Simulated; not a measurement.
Relaxing Ta3Be

The calculation used DFT PBE, scalar-relativistic, plane waves, PAW. Cutoff 420 eV, Γ-centred k mesh, Gaussian smearing, no spin polarisation in the final step.

Ta3Be was placed on the Na3As structure type (P6_3/mmc, No. 194), with Be in place of As, Ta in place of Na, at a guessed volume.

```
Ta Be
1.0
     4.45023    0.00000    0.00000
    -2.22512    3.85401    0.00000
     0.00000    0.00000    7.77467
Ta Be
6 2
Direct
  0.00000 0.00000 0.25000
  0.00000 0.00000 0.75000
  0.33333 0.66667 0.58330
  0.66667 0.33333 0.08330
  0.33333 0.66667 0.91670
  0.66667 0.33333 0.41670
  0.33333 0.66667 0.25000
  0.66667 0.33333 0.75000
```

Steps on the 6×6×2 mesh (8 atoms). 5 of 5 steps are shown, and the free energy counts from the last. Trial steps that were taken back and renewals of the plane-wave basis can be among the rows.

| step | ΔF (meV/atom) | V (Å³/atom) | P (GPa) | largest force component (eV/Å) |
| --- | --- | --- | --- | --- |
| 1 | 39.3 | 16.67 | -2.20 | 1.904 |
| 2 | 112.7 | 15.23 | 12.54 | 2.986 |
| 3 | 0.5 | 16.40 | -1.33 | 0.060 |
| 4 | -0.1 | 16.24 | 0.34 | 0.022 |
| 5 | 0.0 | 16.24 | 0.32 | 0.022 |

A final relaxation ran on a 12×12×6 mesh. The relaxed crystal, P6_3/mmc (No. 194):

```cif
data_structure
_symmetry_space_group_name_H-M 'P6_3/mmc'
_symmetry_Int_Tables_number 194
_cell_length_a 4.4044
_cell_length_b 4.4044
_cell_length_c 7.7355
_cell_angle_alpha 90.000
_cell_angle_beta 90.000
_cell_angle_gamma 120.000
_cell_volume 129.96
loop_
_atom_site_label
_atom_site_type_symbol
_atom_site_symmetry_multiplicity
_atom_site_Wyckoff_symbol
_atom_site_fract_x
_atom_site_fract_y
_atom_site_fract_z
_atom_site_occupancy
Ta1 Ta 2 b 0.00000 0.00000 0.25000 1
Ta2 Ta 4 f 0.33333 0.66667 0.57321 1
Be1 Be 2 c 0.33333 0.66667 0.25000 1
```

For Ta3Be, the volume per atom is 16.24 Å³ and the density is 14.10 g/cm³. The energy over the elements is 0.14 eV/atom and the gap on the 12×12×6 mesh is 0 eV (a metal).

Energies over the elements count from the elements' standard structures at the same level, with no empirical corrections.

The final run used a 12×12×6 mesh on its 8-atom cell and 0.10 eV smearing. For metals, differences of a few meV/atom aren't resolved. Spin–orbit coupling is left out.

Symmetry constrained the relaxation, so the result can be a saddle point.

Cost: 3 runs of about 2.9 core-minutes in all, on Arm Neoverse V1 (shared hosts).